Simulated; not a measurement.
## Straining SrTiO3 (Tausonite): density functionals against G0W0

Wanted: gap changes of SrTiO3 (Tausonite) under several strains (per length; ions relaxed at each).

Program: an electronic-structure code. Level of theory: a semilocal functional, HSE06 and G0W0, plane waves, PAW. Results are calculated unless marked as measured.

## Step 1: The starting structure

The structure is cubic, space group Pm-3m (No. 221). The conventional cell has a = 3.905 Å, b = 3.905 Å, c = 3.905 Å, α = 90.00°, β = 90.00°, γ = 90.00°. Nearest to Sr lie 12 O at 2.76 Å. Nearest to Ti lie 6 O at 1.95 Å. Nearest to O lie 2 Ti at 1.95 Å and 4 Sr at 2.76 Å. Farther neighbours and most contacts between anions are not listed.

The start is a cell from the Crystallography Open Database.

## Step 2: Unstrained: relaxing the ions

A relaxation at this level of theory: leftover forces would pass straight into the levels.

This step: DFT, PBE, plane waves, PAW; PAW set soft_1.

The input, input.yaml:

```yaml
crystal:
  lattice:
    - [3.90528, 0.0, 0.0]
    - [0.0, 3.90528, 0.0]
    - [0.0, 0.0, 3.90528]
  atoms:
    - { symbol: Sr, position: [0.5, 0.5, 0.5] }
    - { symbol: Ti, position: [0.0, 0.0, 0.0] }
    - { symbol: O, position: [0.5, 0.0, 0.0] }
    - { symbol: O, position: [0.0, 0.5, 0.0] }
    - { symbol: O, position: [0.0, 0.0, 0.5] }
kpoints:
  mp_grid: { grid: [6, 6, 6] }
hamiltonian:
  xc: pbe
  pseudopotentials: { kind: paw, paw: { folder: soft_1 } }
scf:
  occupations: { method: fermi_dirac, width: 0.02 }
relax:
  f_tol: 0.01
```

On the command line:

```bash
dft run input.yaml --threads 2 --pin off --max-ram 73728MiB --backend cuda --events-out ev --progress --plain --runs-dir out --devices 1 --max-vram 13GiB
```

Numbers of over 12 decimals in the logs are rounded to 6 here.

What it wrote:

```text
GPUs: using 1 of 1 available (devices: 1).
Engine: dft, x86_64-unknown-linux-gnu
Pseudopotentials: kind: paw
Pseudopotential: Sr, paw, valence charge 10, recommended cutoff 420 eV (normal), soft_1/Sr.paw
Pseudopotential: Ti, paw, valence charge 12, recommended cutoff 420 eV (normal), soft_1/Ti.paw
Pseudopotential: O, paw, valence charge 6, recommended cutoff 420 eV (normal), soft_1/O.paw
Functional definition: PBE
  parameter kappa = 0.804
  parameter beta = 0.066725
  exchange = pbe_x(kappa = kappa, mu = beta*pi^2/3)
  correlation = pbe_c(beta = beta)
device memory: the entry about to start is reckoned to put 0.7 GiB on a device that reports 56.1 GiB free (of which the cap on the GPU budget leaves the run 13.0 GiB)
GPU FFT provider: cuFFT
GPU libraries: cuBLAS 13.8.2, cuFFT 12.4.0, cuSOLVER 12.3.4
Crystal: 5 atoms, lattice volume = 59.560 Å³
Basis set: ecut = 420 eV, 1189 PW (Γ), exchange–correlation on 54×54×54 points (8 copies of the dense FFT grid, shifted against one another)
Bands: 25, of which v1, the nominal top of the filled ones, is band 20 counted from 1 (19 counted from 0)
Symmetry: 48 space group operations
Space group: Pm-3m (ITA 221), of the structure as read, at distance tolerance 3.9e-5 Å
k-points: 20 of 216
Non-local potential: Sr, projectors of the file, l = 0: 3, l = 1: 2, l = 2: 2
Non-local potential: Ti, projectors of the file, l = 0: 3, l = 1: 2, l = 2: 3, l = 3: 1
Non-local potential: O, projectors of the file, l = 0: 2, l = 1: 2, l = 2: 1
PAW form: soft (Blöchl's): semilocal exchange-correlation on the pseudo side does not see the compensation charge
PAW one-centre angular grid: Sr, 110 points (default); XC on 64 Gauss nodes
PAW one-centre angular grid: Ti, 590 points (default); XC on 64 Gauss nodes
PAW one-centre angular grid: O, 110 points (default); XC on 64 Gauss nodes
Initial density: superposition of atomic densities (chi_scale 0.1, normalization cell, long waves kept (reshape's long-wave potential 0.00 eV rms))
Initial wavefunctions: pseudopotential atomic-orbital guess
GPU buffer pool allocated for 19683 grid points (all kernels)
GPU transforms: local potential and band sums: pruned to the plane-wave sphere, on 25×27×27
Functional: x = pbe(κ = 0.804, μ = 0.219515), c = pbe(β = 0.066725)
SCF iter   1: F=—  HF=-7754.634654 eV  |F-HF|=—  |Δ(HF+E_count)|=         —  Δρ=4.97e-2  dr2=1.43e0  ethr=3.10e-3  ⟨swp⟩=8.3  Hψ=2694  notcnv=0
preconditioner: auto → Resta (q_TF=auto, 2.553 Å⁻¹)  ε∞=5.2  [insulator: Δε(μ)=2.219 eV  Ē_g=12.876 eV  σ=0.020 eV  W_gap=1.00  n_scr=18 (ndim 8)  ℏωp=26.4 eV  f_vac=0.000  D(μ)=0.00/eV (n_scr^D=0)  ε∞_Penn≈5.2]
SCF iter   2: F=—  HF=-7754.526119 eV  |F-HF|=—  |Δ(HF+E_count)|=   1.09e-1  Δρ=2.87e-2  dr2=5.37e-1  ethr=3.10e-3  ⟨swp⟩=2.2  Hψ=744  notcnv=0  defer=20
SCF iter   3: F=—  HF=-7754.491442 eV  |F-HF|=—  |Δ(HF+E_count)|=   3.47e-2  Δρ=6.60e-3  dr2=1.26e-2  ethr=1.34e-3  ⟨swp⟩=2.5  Hψ=982  notcnv=0  defer=20
SCF iter   4: F=—  HF=-7754.495873 eV  |F-HF|=—  |Δ(HF+E_count)|=   4.43e-3  Δρ=2.39e-3  dr2=2.19e-3  ethr=3.14e-5  ⟨swp⟩=2.2  Hψ=871  notcnv=0  defer=20
SCF iter   5: F=—  HF=-7754.497272 eV  |F-HF|=—  |Δ(HF+E_count)|=   1.40e-3  Δρ=3.49e-4  dr2=6.72e-5  ethr=5.48e-6  ⟨swp⟩=2.1  Hψ=900  notcnv=0  defer=20
SCF iter   6: F=—  HF=-7754.498049 eV  |F-HF|=—  |Δ(HF+E_count)|=   7.77e-4  Δρ=1.21e-4  dr2=8.36e-6  ethr=1.68e-7  ⟨swp⟩=2.0  Hψ=869  notcnv=0  defer=20
SCF iter   7: F=—  HF=-7754.498053 eV  |F-HF|=—  |Δ(HF+E_count)|=   4.22e-6  Δρ=1.99e-5  dr2=2.76e-7  ethr=2.09e-8  ⟨swp⟩=2.1  Hψ=738  notcnv=0  defer=20
SCF iter   8: F=-7754.498053 eV  HF=-7754.498053 eV  |F-HF|=1.07e-9  |Δ(HF+E_count)|=   2.12e-7  Δρ=5.13e-6  dr2=1.49e-8  ethr=2.50e-10  ⟨swp⟩=5.0  Hψ=1931  notcnv=0
SCF 1 converged in 8 iterations: F = -7754.498053 eV  dr2 = 1.49e-8
[...]
relax step   1: F+E_penalty+E_count = -7754.49805343 eV  Δ(F+E_penalty+E_count) = +0.000e0 eV  max|allowed force component| = 2.385e-24 eV/Å  Δτ_max = 0.0000 Å  (8 SCF iters, accepted)
SCF converged after 8 iterations
Free energy (F): -7754.498053 eV
Harris-Foulkes:  -7754.498053 eV  (|F-HF|=1.07e-9)
Internal energy: -7754.498053 eV  (E = F + TS)
E sigma→0 (E₀):  -7754.498053 eV
Fermi energy:    10.909359 eV
--- Per-component energies (eV) ---
  E_band       = -205.994712
  E_kinetic    = 1022.211882
  E_local      = -2456.011527  (includes V_loc(G=0)·N_el)
  E_nonlocal   = 447.049094
  E_hartree    = 851.840606
  E_xc         = -510.509617
  E_vxc        = -580.842087  (∫ρ·V_xc dr)
  E_paw        = -4217.985796  (= ΣΔE_a)
  E_vpaw       = -342.081590  (= ΣTr[D̂ρ^β])
  E_aug_tail   = 0.002244  (compensation charges beyond the density's cutoff)
  E_ewald      = -2891.094941
  E_smearing   = -0.000000  (= −TS)
  E_closure    = 0.000000  (closes the sum)
  Σ components = -7754.498053   (vs F -7754.498053, Δ=0.00e0)
--- Forces (eV/Å), atoms counted from 1 ---
  atom   1  Sr     0.00000000    -0.00000000     0.00000000
  atom   2  Ti     0.00000000     0.00000000    -0.00000000
  atom   3  O     -0.00000000    -0.00000000     0.00000000
  atom   4  O     -0.00000000    -0.00000000     0.00000000
  atom   5  O     -0.00000000    -0.00000000    -0.00000000
  max |Σ_I F_I| component: 8.62e-25 eV/Å
--- Relaxed structure (1 steps of the walk, 1 accepted, 0 SCFs on fresh bases) ---
  F+E_penalty+E_count = -7754.49805343 eV   max|allowed force component| = 2.385e-24 eV/Å
  atoms:
    - { symbol: Sr, position: [0.5, 0.5, 0.5] }
    - { symbol: Ti, position: [0.0, 0.0, 0.0] }
    - { symbol: O, position: [0.5, 0.0, 0.0] }
    - { symbol: O, position: [0.0, 0.5, 0.0] }
    - { symbol: O, position: [0.0, 0.0, 0.5] }
```

Elapsed: 1.9 s, on 1 × NVIDIA H100 80GB HBM3 (shared by 6 runs) with 2 threads of AMD EPYC 7R13 (Zen 3), shared host; peak memory 0.96 GiB.

The forces vanish from the start, and no atom moves.

## Step 3: Unstrained: PBE

input.yaml: that of step 2 with these lines changed.

```diff
@@ -13,2 +13,5 @@
   mp_grid: { grid: [6, 6, 6] }
+  band_path:
+    path: [[0.0, 0.0, 0.0], [0.0, 0.5, 0.0], [0.5, 0.5, 0.0], [0.5, 0.5, 0.5]]
+    npoints: 1
 hamiltonian:
@@ -18,3 +21,6 @@
   occupations: { method: fermi_dirac, width: 0.02 }
-relax:
-  f_tol: 0.01
+  n_extra_bands: 5
+output:
+  eigenvalues: true
+  forces: true
+  stress: true
```

What it wrote:

```text
[...]
GPUs: using 1 of 1 available (devices: 1).
[...]
GPU FFT provider: cuFFT
GPU libraries: cuBLAS 13.8.2, cuFFT 12.4.0, cuSOLVER 12.3.4
Crystal: 5 atoms, lattice volume = 59.560 Å³
Basis set: ecut = 420 eV, 1189 PW (Γ), exchange–correlation on 54×54×54 points (8 copies of the dense FFT grid, shifted against one another)
Bands: 25, of which v1, the nominal top of the filled ones, is band 20 counted from 1 (19 counted from 0)
Symmetry: 48 space group operations
[...]
k-points: 20 of 216
[...]
GPU buffer pool allocated for 19683 grid points (all kernels)
[...]
SCF iter   1: F=—  HF=-7754.634654 eV  |F-HF|=—  |Δ(HF+E_count)|=         —  Δρ=4.97e-2  dr2=1.43e0  ethr=3.10e-3  ⟨swp⟩=8.3  Hψ=2694  notcnv=0
[...]
SCF iter   8: F=-7754.498053 eV  HF=-7754.498053 eV  |F-HF|=1.07e-9  |Δ(HF+E_count)|=   2.12e-7  Δρ=5.13e-6  dr2=1.49e-8  ethr=2.50e-10  ⟨swp⟩=11.0  Hψ=2556  notcnv=0
SCF 1 converged in 8 iterations: F = -7754.498053 eV  dr2 = 1.49e-8
[...]
NSCF: frozen V_eff on 4 k-points
SCF converged after 8 iterations
Free energy (F): -7754.498053 eV
[...]
Internal energy: -7754.498053 eV  (E = F + TS)
E sigma→0 (E₀):  -7754.498053 eV
Fermi energy:    10.909359 eV
[...]
--- Stress (GPa, compression-positive) ---
        4.302865      -0.000000       0.000000
       -0.000000       4.302865       0.000000
       -0.000000       0.000000       4.302865
  P = ⅓ Tr σ = 4.3029 GPa (43.029 kbar)
--- Band table (eV; the first three rows and the last of 20) ---
  k-point 0: bands = [... 16 lower, 8.7935, 9.6224, 9.6224, 9.6224, 11.8515, 11.8515, 11.8515, 14.3095, ... 1 higher]
  k-point 1: bands = [... 16 lower, 8.5669, 8.8661, 9.4735, 9.4735, 11.8913, 12.4218, 12.4218, 14.3150, ... 1 higher]
  k-point 2: bands = [... 16 lower, 7.8852, 8.1698, 9.3080, 9.3080, 11.9740, 13.3484, 13.3484, 14.3215, ... 1 higher]
  k-point 19: bands = [... 16 lower, 6.2407, 9.9611, 9.9611, 9.9611, 14.4491, 14.4491, 14.4491, 16.9433, ... 1 higher]
```

It took 3.7 s on 1 × NVIDIA H100 80GB HBM3 (shared by 6 runs) with 2 threads; peak memory 0.96 GiB; 2.5 s of CPU time.

The column dr2 measures how far the density is from self-consistency, as an energy; F and HF (Harris–Foulkes) agree once it is small.

Numbers from this step:

```
pressure             : 4.303 GPa
gap                  : 1.890 eV
valence top at       : R
conduction bottom at : Γ
least direct gap     : 2.229 eV
```

The gap is indirect, with the least direct gap 0.34 eV higher. The pressure of 4 GPa says that this functional would expand the cell; it is kept.

## Step 4: Unstrained: G0W0

Now the one-shot GW correction: screening in the RPA, then the self-energy of the levels asked for. This step takes PAW set soft_1 files.

This step: G0W0 on PBE, plane waves, PAW; PAW set soft_1.

input.yaml, the sections that differ from step 3:

```yaml
kpoints:
  mp_grid: { grid: [4, 4, 4] }
scf:
  occupations: { method: fixed }
gw:
  n_empty_bands: 224
  ecut_chi: 140
  qp_bands: [v2, c2]
  qp_kpoints: band_edges
  screening: { model: contour_deformation }
# crystal, hamiltonian: as in step 3
# output: removed
```

What it wrote:

```text
GPUs: using 1 of 1 available (devices: 1).
[...]
GPU FFT provider: cuFFT
GPU libraries: cuBLAS 13.8.2, cuFFT 12.4.0, cuSOLVER 12.3.4
Crystal: 5 atoms, lattice volume = 59.560 Å³
Basis set: ecut = 420 eV, 1189 PW (Γ)
Bands: 25, of which v1, the nominal top of the filled ones, is band 20 counted from 1 (19 counted from 0)
Symmetry: 48 space group operations
[...]
k-points: 10 of 64
[...]
GPU buffer pool allocated for 19683 grid points (all kernels)
[...]
SCF iter   1: F=—  HF=-7754.623308 eV  |F-HF|=—  |Δ(HF+E_count)|=         —  Δρ=4.99e-2  dr2=1.45e0  ethr=3.10e-3  ⟨swp⟩=4.2  Hψ=1029  notcnv=0  defer=22
[...]
SCF iter   9: F=-7754.480217 eV  HF=-7754.480217 eV  |F-HF|=2.20e-9  |Δ(HF+E_count)|=   4.55e-8  Δρ=2.30e-6  dr2=3.09e-9  ethr=2.50e-10  ⟨swp⟩=9.4  Hψ=984  notcnv=0
SCF 1 converged in 9 iterations: F = -7754.480217 eV  dr2 = 3.09e-9
[...]
NSCF: frozen V_eff on 10 k-points, pencils in batches of 32, up to order 100
[...]
G₀W₀ screening: q 1/10
[... further progress lines ...]
SCF converged after 9 iterations
Free energy (F): -7754.480217 eV
[...]
Internal energy: -7754.480217 eV  (E = F + TS)
E sigma→0 (E₀):  -7754.480217 eV
Fermi energy:    9.965625 eV
[...]
--- Band table (eV; the first three rows and the last of 10) ---
  k-point 0: bands = [... 16 lower, 8.7976, 9.6269, 9.6269, 9.6269, 11.8380, 11.8380, 11.8380, 14.2923, ... 1 higher]
  k-point 1: bands = [... 16 lower, 8.3073, 8.3641, 9.3844, 9.3844, 11.9183, 12.8943, 12.8943, 14.3013, ... 1 higher]
  k-point 2: bands = [... 16 lower, 7.6173, 7.9967, 9.2503, 9.2503, 12.0026, 13.7559, 13.7559, 14.3067, ... 1 higher]
  k-point 9: bands = [... 16 lower, 6.2415, 9.9656, 9.9656, 9.9656, 14.4354, 14.4354, 14.4354, 16.9445, ... 1 higher]
--- G₀W₀: contour deformation, 7 samples at zero and on the imaginary axis and 2 off it, 64 q-points, 224 empty bands' worth ---
  eigenvalues of the whole cell's RPA ε∞ on this k-mesh (on a slab, of 1 + 4πα/V) = 6.5412, 6.5412, 6.5412; static W/v taken at q = 0 is 0.152876
  bands read: the sum over 244 bands ends inside a degenerate multiplet in 4 slots, whose members it reads at an even weight; the widest, k=0: bands 244 to 246 (counted from 1) at 1/3 each
  gw.qp_kpoints: band_edges: 6 of 10 stored k-points solved, in 1 pass; an edge of the gap read off the rows below is read off those points alone
    valence top: of the k-points left out ik 7 came nearest to being solved in a further pass, in band 20 (counted from 1, as in the quasiparticle table): it holds the edge there only if its correction is more favourable than any solved in that band by at least 0.521 eV; those differ by 0.040 eV
    conduction bottom: of the k-points left out ik 3 came nearest to being solved in a further pass, in band 21 (counted from 1, as in the quasiparticle table): it holds the edge there only if its correction is more favourable than any solved in that band by at least 1.014 eV; those differ by 0.080 eV
    ik  band        ε_KS         Σx   Σc(E_QP)       V_xc       Z   E_QP_lin       E_QP  E_QP is
     0    19      9.6269   -26.3914     4.5143   -21.5155  0.7256     9.2626     9.2652  root
     0    20      9.6269   -26.3914     4.5143   -21.5155  0.7256     9.2626     9.2652  root
     0    21     11.8380   -12.6250    -6.5136   -20.3031  0.7372    13.0323    13.0025  root
     0    22     11.8380   -12.6250    -6.5136   -20.3031  0.7372    13.0323    13.0025  root
     1    19      9.3844   -26.1349     4.4992   -21.2600  0.7236     9.0058     9.0088  root
     1    20      9.3844   -26.1349     4.4992   -21.2600  0.7236     9.0058     9.0088  root
     1    21     11.9183   -12.7745    -6.6256   -20.5858  0.7341    13.1358    13.1040  root
     1    22     12.8943   -14.2172    -6.4848   -21.8816  0.7141    14.1107    14.0738  root
[...]
9    19      9.9656   -26.0821     4.7088   -21.0149  0.7170     9.6045     9.6072  root
     9    20      9.9656   -26.0821     4.7088   -21.0149  0.7170     9.6045     9.6072  root
     9    21     14.4354   -14.5039    -8.0464   -23.7947  0.6677    15.7451    15.6799  root
     9    22     14.4354   -14.5039    -8.0464   -23.7947  0.6677    15.7451    15.6799  root
```

It took 10 s on 1 × NVIDIA H100 80GB HBM3 (shared by 6 runs) with 2 threads; peak memory 1.2 GiB.

This step gave:

| Property | Result |
| --- | --- |
| bands summed | 244 |
| RPA ε∞ on this mesh (eigenvalues) | 6.541, 6.541, 6.541 |
| plane waves in the screening matrix | 251 |
| q-points in the mesh | 64 |
| G0W0 gap on the mesh | 3.395 eV |
| k of the valence top | -0.5, -0.5, -0.5 |
| k of the conduction bottom | 0, 0, 0 |
| starting gap on the mesh | 1.872 eV |
| Z at the valence top | 0.7170 |
| Z at the conduction bottom | 0.7372 |
| least direct G0W0 gap on the computed points | 3.737 eV |

The gap on the mesh goes from 1.87 eV to 3.40 eV, a correction of +1.52 eV. Between the two edge states, bare exchange in place of the xc potential would open the gap by 12.75 eV, and correlation takes back 11.22 eV.

## Step 5: Unstrained: HSE06

HSE06 mixes in a quarter of exact exchange at short range. Exchange couples all pairs of k points, which makes a full band path dear, so levels are read on the mesh and at chosen points.

This step: DFT, HSE06, plane waves, PAW; PAW set soft_1.

input.yaml: that of step 4 with these lines changed.

```diff
@@ -13,4 +13,7 @@
   mp_grid: { grid: [4, 4, 4] }
+  band_path:
+    path: [[0.0, 0.0, 0.0], [0.0, 0.5, 0.0], [0.5, 0.5, 0.0], [0.5, 0.5, 0.5]]
+    npoints: 1
 hamiltonian:
-  xc: pbe
+  xc: hse06
   pseudopotentials: { kind: paw, paw: { folder: soft_1 } }
@@ -18,7 +21,4 @@
   occupations: { method: fixed }
-gw:
-  n_empty_bands: 224
-  ecut_chi: 140
-  qp_bands: [v2, c2]
-  qp_kpoints: band_edges
-  screening: { model: contour_deformation }
+  n_extra_bands: 5
+output:
+  eigenvalues: true
```

What it wrote:

```text
[...]
GPUs: using 1 of 1 available (devices: 1).
[...]
davidson cushion auto → on  (no smearing: the cushion is to keep the highest requested band from converging to the state above it; pin scf.eigensolver.cushion to override)
[...]
GPU FFT provider: cuFFT
GPU libraries: cuBLAS 13.8.2, cuFFT 12.4.0, cuSOLVER 12.3.4
Crystal: 5 atoms, lattice volume = 59.560 Å³
Basis set: ecut = 420 eV, 1189 PW (Γ)
Bands: 25, of which v1, the nominal top of the filled ones, is band 20 counted from 1 (19 counted from 0)
Symmetry: 48 space group operations
[...]
k-points: 10 of 64
[...]
GPU buffer pool allocated for 19683 grid points (all kernels)
[...]
SCF iter   1: F=—  HF=-7754.350494 eV  |F-HF|=—  |Δ(HF+E_count)|=         —  Δρ=4.69e-2  dr2=1.22e0  ethr=1.00e-1  ⟨swp⟩=4.3  Hψ=727  notcnv=0
[...]
hybrid outer 2: dexx = +1.961e-6 eV, tail = 5.93e-8 eV, Δε = 2.58e-3 eV (about 7.30e-5 eV left of the loop's levels)
[...]
hybrid SCF converged: 2 outer / 11 inner (+6 warm-up), last move |dexx| = 1.96e-6 eV, tail = 5.93e-8 eV
Stability not checked: this state was not tested for a lower state beside it, because the functional holds exact exchange (a hybrid, or Hartree-Fock), whose exchange loop this test does not read (fock_operator; see scf.lower_state_search)
Free energy (F): -7756.206601 eV
Frozen-core exchange: fock
[...]
Internal energy: -7756.206601 eV  (E = F + TS)
E sigma→0 (E₀):  -7756.206601 eV
Fermi energy:    8.939191 eV
[...]
--- Band table (eV; the first three rows and the last of 10) ---
  k-point 0: bands = [... 16 lower, 7.6779, 8.5701, 8.5701, 8.5701, 12.2678, 12.2678, 12.2678, 14.6881, ... 1 higher]
  k-point 1: bands = [... 16 lower, 7.1673, 7.2472, 8.3075, 8.3075, 12.3575, 13.3928, 13.3928, 14.6994, ... 1 higher]
  k-point 2: bands = [... 16 lower, 6.4409, 6.8711, 8.1518, 8.1518, 12.4521, 14.3801, 14.3801, 14.7065, ... 1 higher]
  k-point 9: bands = [... 16 lower, 4.9173, 8.9392, 8.9392, 8.9392, 15.1979, 15.1979, 15.1979, 17.6260, ... 1 higher]
```

It took 8.3 s on 1 × NVIDIA H100 80GB HBM3 (shared by 6 runs) with 2 threads; peak memory 1.1 GiB.

Numbers from this step:

```
gap                     : 3.329 eV
valence top at          : R
conduction bottom at    : Γ
least direct gap        : 3.698 eV
exact-exchange fraction : 0.25
```

The gap stands +1.44 eV against PBE.

## Step 6: Hydrostatic +1.0 %: relaxing the ions

This step: DFT, PBE, plane waves, PAW; PAW set soft_1.

The cell differs from the one that the last finished run ended in (a 3.905 → 3.944 Å, b 3.905 → 3.944 Å, c 3.905 → 3.944 Å).

The input, input.yaml:

```yaml
crystal:
  lattice:
    - [3.9443328, 0.0, 0.0]
    - [0.0, 3.9443328, 0.0]
    - [0.0, 0.0, 3.9443328]
  atoms:
    - { symbol: Sr, position: [0.5, 0.5, 0.5] }
    - { symbol: Ti, position: [0.0, 0.0, 0.0] }
    - { symbol: O, position: [0.5, 0.0, 0.0] }
    - { symbol: O, position: [0.0, 0.5, 0.0] }
    - { symbol: O, position: [0.0, 0.0, 0.5] }
kpoints:
  mp_grid: { grid: [6, 6, 6] }
hamiltonian:
  xc: pbe
  pseudopotentials: { kind: paw, paw: { folder: soft_1 } }
scf:
  occupations: { method: fermi_dirac, width: 0.02 }
relax:
  f_tol: 0.01
output:
  write_density: true
  write_potential: true
  elf: true
  volumetric_format: npy
```

What it wrote:

```text
GPUs: using 1 of 1 available (devices: 1).
[...]
GPU FFT provider: cuFFT
GPU libraries: cuBLAS 13.8.2, cuFFT 12.4.0, cuSOLVER 12.3.4
Crystal: 5 atoms, lattice volume = 61.365 Å³
Basis set: ecut = 420 eV, 1213 PW (Γ), exchange–correlation on 54×54×54 points (8 copies of the dense FFT grid, shifted against one another)
Bands: 25, of which v1, the nominal top of the filled ones, is band 20 counted from 1 (19 counted from 0)
[...]
k-point 19: bands = [... 16 lower, 5.9127, 9.5484, 9.5484, 9.5484, 13.8479, 13.8479, 13.8479, 16.4120, ... 1 higher]
--- Relaxed structure (1 steps of the walk, 1 accepted, 0 SCFs on fresh bases) ---
  F+E_penalty+E_count = -7754.51575470 eV   max|allowed force component| = 3.564e-27 eV/Å
  atoms:
    - { symbol: Sr, position: [0.5, 0.5, 0.5] }
    - { symbol: Ti, position: [0.0, 0.0, 0.0] }
    - { symbol: O, position: [0.5, 0.0, 0.0] }
    - { symbol: O, position: [0.0, 0.5, 0.0] }
    - { symbol: O, position: [0.0, 0.0, 0.5] }
[key lines of the parts left out:]
SCF converged after 8 iterations
Free energy (F): -7754.515755 eV
Fermi energy:    10.467907 eV
```

Wall time 3.2 s (1 × NVIDIA H100 80GB HBM3 (shared by 6 runs) with 2 threads); peak memory 0.98 GiB.

The forces vanish from the start, and no atom moves.

(Part 1 of 4 ends here.)

[Paths, hosts, dates, memory and timing lines, banners, echoed tables and standing remarks are left out of the program output.]

[Logs are printed without paths, hosts, clocks, repeated set-up lines and the standing remarks that a program may print on its own settings, such as how far it seeks lower states.]

[Runs of the session that timed out or met a known fault of the program may be left out.]

[Cells called generated may have been cut or substituted from an entry of the Crystallography Open Database or the Materials Project.]

[Hosts, paths, dates, database ids (printed as entryN), source tags and the programs' standing remarks are cut or masked in the printed files.]
